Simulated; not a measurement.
## Equation of state of nickel, dhcp

These are results of DFT, r2SCAN, plane waves (500 eV) with PAW, scalar-relativistic, not measurements. The PAW files were generated under PBE, with cores re-solved for the functional.

The cell is scaled uniformly from the relaxed one, with fractional coordinates and shape fixed. Energies are extrapolated to zero smearing, pressures are those at the given smearing. Magnetic state: ferromagnetic.

```
V (Å³/atom)  E − E₀ (meV/atom)  P (GPa)  sphere moment (μB)
      9.284              130.7    37.32                0.73
      9.706               53.4    21.92                0.78
     10.128               12.5     9.61                0.80
     10.550                0.5    -0.02                0.82
     10.972                9.1    -7.05                0.86
     11.394               35.0   -12.89                0.89
     11.816               74.8   -17.56                0.92
```

(1) Fit a third-order Birch-Murnaghan equation.

Results:

(1) V₀ = 10.57 Å³/atom, B₀ = 205 GPa, B₀′ = 5.3.

Time and hardware: 7 timed runs behind this (r2SCAN equation of state; inputs of 4 atoms) needed 1.7 to 9.8 min of wall time each (median 2.6 min), on one thread of Intel Xeon Platinum 8259CL (Skylake/Cascade Lake). The hosts were shared, so the times are rough. The program was a development build.
